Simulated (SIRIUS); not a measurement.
# TiSe (Pm-3m) in SIRIUS: reference runs

Reference runs on TiSe: the cell as given.

All numbers are computed with SIRIUS 7.10.0; they aren't measurements. Logs are shortened: lines on timing, memory, paths and dates and some standing lists are left out, and cuts for length are marked. The log counts tension as positive stress, the text compression.

### Step 1. Starting point

It takes space group Pm-3m (No. 221, cubic). Conventional cell: a = 3.204 Å, b = 3.204 Å, c = 3.204 Å, α = 90.00°, β = 90.00°, γ = 90.00°. Around Ti (site symmetry m-3m) lie 8 Se at 2.77 Å. Se (site symmetry m-3m) is surrounded by 8 Ti at 2.77 Å.

The cell was built by a generator and needn't be a form met in nature.

### Step 2. Single point, PBE

Contents of sirius.json:

```json
{
  "control": {
    "processing_unit": "cpu",
    "verbosity": 2,
    "num_bands_to_print": 22,
    "print_forces": true,
    "print_stress": true
  },
  "parameters": {
    "electronic_structure_method": "pseudopotential",
    "xc_functionals": ["XC_GGA_X_PBE", "XC_GGA_C_PBE"],
    "gk_cutoff": 9.3,
    "pw_cutoff": 18.6,
    "ngridk": [8, 8, 8],
    "shiftk": [0, 0, 0],
    "smearing": "fermi_dirac",
    "smearing_width": 0.0018374661,
    "num_bands": 22,
    "num_mag_dims": 0,
    "num_dft_iter": 100,
    "energy_tol": 1e-08,
    "density_tol": 1e-06
  },
  "iterative_solver": {
    "type": "davidson",
    "min_tolerance": 1e-09,
    "tolerance_scale": [0.1, 0.25]
  },
  "mixer": {
    "type": "anderson",
    "beta": 0.7,
    "max_history": 8
  },
  "settings": {
    "tol_ne": 1e-10,
    "pseudo_grid_cutoff": 6.5
  },
  "unit_cell": {
    "lattice_vectors": [
      [1.0, 0.0, 0.0],
      [0.0, 1.0, 0.0],
      [0.0, 0.0, 1.0]
    ],
    "lattice_vectors_scale": 6.0539077156,
    "atom_coordinate_units": "lattice",
    "atom_types": ["Ti", "Se"],
    "atom_files": {
      "Ti": "Ti.json",
      "Se": "Se.json"
    },
    "atoms": {
      "Ti": [
        [0.0, 0.0, 0.0]
      ],
      "Se": [
        [0.5, 0.5, 0.5]
      ]
    }
  }
}
```

Potentials or basis: PseudoDojo 0.4.1 PBE standard (scalar relativistic).

On the command line:

```
$ upf_to_json Ti.upf
$ upf_to_json Se.upf
$ OMP_NUM_THREADS=1 sirius.scf --input=sirius.json --output=out.json --task=0
```

Output:

```text
[info] SIRIUS version : 7.10.0
[info] number of MPI ranks           : 1
[info] MPI grid                      : 1 1
[info] maximum number of OMP threads : 1
[fft] FFT context for density and potential
[fft] =====================================
[fft]   comm size                             : 1
[fft]   plane wave cutoff                     : 18.6
[fft]   grid size                             : 40 40 40   total : 64000
[fft]   grid limits                           : -19 20   -19 20   -19 20
[fft]   number of G-vectors within the cutoff : 12056
[fft]   local number of G-vectors             : 12056
[fft]   number of G-shells                    : 667
[fft] FFT context for coarse grid
[fft] =====================================
[fft]   comm size                             : 1
[fft]   plane wave cutoff                     : 18.6
[fft]   grid size                             : 40 40 40   total : 64000
[fft]   grid limits                           : -19 20   -19 20   -19 20
[fft]   number of G-vectors within the cutoff : 12056
[fft]   local number of G-vectors             : 12056
[fft]   number of G-shells                    : 667
[unit cell] lattice vectors
[unit cell]   a1 :       6.0539077156      0.0000000000      0.0000000000
[unit cell]   a2 :       0.0000000000      6.0539077156      0.0000000000
[unit cell]   a3 :       0.0000000000      0.0000000000      6.0539077156
[unit cell] reciprocal lattice vectors
[unit cell]   b1 :       1.0378726605      0.0000000000      0.0000000000
[unit cell]   b2 :       0.0000000000      1.0378726605      0.0000000000
[unit cell]   b3 :       0.0000000000      0.0000000000      1.0378726605
[unit cell] unit cell volume :       221.87449870 [a.u.^3]
[unit cell] 1/sqrt(omega)    :         0.06713458
[unit cell] MT volume        :         0.00000000 ( 0.00%)
[unit cell] IT volume        :       221.87449870 (100.00%)
[unit cell] number of atom types : 2
[unit cell] type id : 0 symbol : Ti mt_radius :  15.850000 num_atoms : 1
[unit cell] type id : 1 symbol : Se mt_radius :  12.130000 num_atoms : 1
[unit cell] total number of atoms : 2
[... 313 lines left out ...]
[diagonalize] ik:   32   -1.529651   -1.209248   -1.209240   -1.209237   -1.208967   -1.208936   -0.660963   -0.660125   -0.660017    0.105465    0.349641    0.362705    0.383422    0.600379    0.608698    0.626148    0.666998    0.711845    0.733088    0.757020    0.774514    0.984340
[diagonalize] ik:   33   -1.529582   -1.209253   -1.209247   -1.209247   -1.208951   -1.208919   -0.660831   -0.660831   -0.659951    0.113895    0.350321    0.350321    0.372624    0.608684    0.640292    0.640292    0.661027    0.704367    0.709628    0.753032    0.753032    0.954298
[diagonalize] ik:   34   -1.529513   -1.209257   -1.209257   -1.209257   -1.208919   -1.208919   -0.660702   -0.660702   -0.660702    0.123566    0.348892    0.348892    0.348892    0.661353    0.661353    0.666692    0.666692    0.666692    0.713626    0.713626    0.713626    0.924912
[find] Charges and magnetic moments
[find] --------------------------------------------------------------------------------
[find] total charge          : 28.000000
[find] Energy
[find] --------------------------------------------------------------------------------
[find] valence_eval_sum               :     -15.40880999
[find] <rho|V^{XC}>                   :     -26.87447507
[find] <rho|E^{XC}>                   :     -33.03178011
[find] <mag|B^{XC}>                   :       0.00000000
[find] <rho|V^{H}>                    :      79.83992026
[find] one-electron contribution      :     -68.37425519 (Ha),    -136.74851038 (Ry)
[find] hartree contribution           :      39.91996013
[find] xc contribution                :     -33.03178011
[find] ewald contribution             :    -119.16785588
[find] PAW contribution               :       0.00000000
[find] smearing (-TS)                 :      -0.00024009
[find] SCF correction                 :       0.00003154
[find] Total energy                   :    -180.65389951 (Ha),    -361.30779902 (Ry)
[find] Free energy (E-TS)             :    -180.65413960 (Ha),    -361.30827920 (Ry)
[find] band gap (eV)                  :       0.00000000
[find] Efermi                         :       0.57825339
[find] iteration : 10, RMS : 4.017126745254e-07, energy difference : 2.288203404532e-09
[find] Hartree energy of density residual : 2.460581932404e-11
[find] bands are converged : true
[find] iterative solver converged : true
[find] converged after 11 SCF iterations!
[find] Charges and magnetic moments
[find] --------------------------------------------------------------------------------
[find] total charge          : 28.000000
[find] Energy
[find] --------------------------------------------------------------------------------
[find] valence_eval_sum               :     -15.40880999
[find] <rho|V^{XC}>                   :     -26.87447507
[find] <rho|E^{XC}>                   :     -33.03178011
[find] <mag|B^{XC}>                   :       0.00000000
[find] <rho|V^{H}>                    :      79.83992026
[find] one-electron contribution      :     -68.37425519 (Ha),    -136.74851038 (Ry)
[find] hartree contribution           :      39.91996013
[find] xc contribution                :     -33.03178011
[find] ewald contribution             :    -119.16785588
[find] PAW contribution               :       0.00000000
[find] smearing (-TS)                 :      -0.00024009
[find] SCF correction                 :       0.00003154
[find] Total energy                   :    -180.65389951 (Ha),    -361.30779902 (Ry)
[find] Free energy (E-TS)             :    -180.65413960 (Ha),    -361.30827920 (Ry)
[find] band gap (eV)                  :       0.00000000
[find] Efermi                         :       0.57825339
[ground_state] === stress tensor components [kbar] ===
[ground_state] === stress_kin ===
[ground_state] -90336.441655    0.000000   -0.000000
[ground_state]     0.000000-90336.441655    0.000000
[ground_state]    -0.000000    0.000000-90336.441655
[ground_state] === stress_har ===
[ground_state] -17644.894283    0.000000   -0.000000
[ground_state]     0.000000-17644.894283    0.000000
[ground_state]    -0.000000    0.000000-17644.894283
[ground_state] === stress_ewald ===
[ground_state] 52673.003980    0.000000    0.000000
[ground_state]     0.00000052673.003980    0.000000
[ground_state]     0.000000    0.00000052673.003980
[ground_state] === stress_vloc ===
[ground_state]  -985.704859    0.000000    0.000000
[ground_state]     0.000000 -985.704859   -0.000000
[ground_state]     0.000000   -0.000000 -985.704859
[ground_state] === stress_xc ===
[ground_state] -7645.401158    0.000000    0.000000
[ground_state]     0.000000-7645.401158    0.000000
[ground_state]     0.000000    0.000000-7645.401158
[ground_state] === stress_core ===
[ground_state] 19018.302575   -0.000000    0.000000
[ground_state]    -0.00000019018.302575    0.000000
[ground_state]     0.000000    0.00000019018.302575
[ground_state] === stress_nonloc ===
[ground_state] 44921.902699    0.000000   -0.000000
[ground_state]     0.00000044921.902699    0.000000
[ground_state]    -0.000000    0.00000044921.902699
[ground_state] === stress_us_nl ===
[ground_state] 44921.902699    0.000000   -0.000000
[ground_state]     0.00000044921.902699    0.000000
[ground_state]    -0.000000    0.00000044921.902699
[ground_state] === stress_total ===
[ground_state]     0.767298   -0.000000   -0.000000
[ground_state]    -0.000000    0.767298    0.000000
[ground_state]    -0.000000    0.000000    0.767298
[ground_state] ==== total Forces in Ha/bohr =====
[ground_state] atom:    0, force:       0.0000000      0.0000000      0.0000000
[... 14 lines left out ...]
[ground_state] atom:    0, force:       0.0000000      0.0000000      0.0000000
[ground_state] atom:    1, force:       0.0000000      0.0000000      0.0000000
[~DFT_ground_state] local op. applied: 19286
[~DFT_ground_state] evp. work count: 3477.34
[~DFT_ground_state] number of iterative solver steps: 1064
```

Run time: 80 s. Hardware: 1 thread of Arm Neoverse N1, shared host; peak memory 0.4 GiB.

What came out:

```
Free energy            : -4915.8496 eV
Pressure               : -0.1 GPa
Band gap on the k mesh : none (metal or under the smearing width)
```
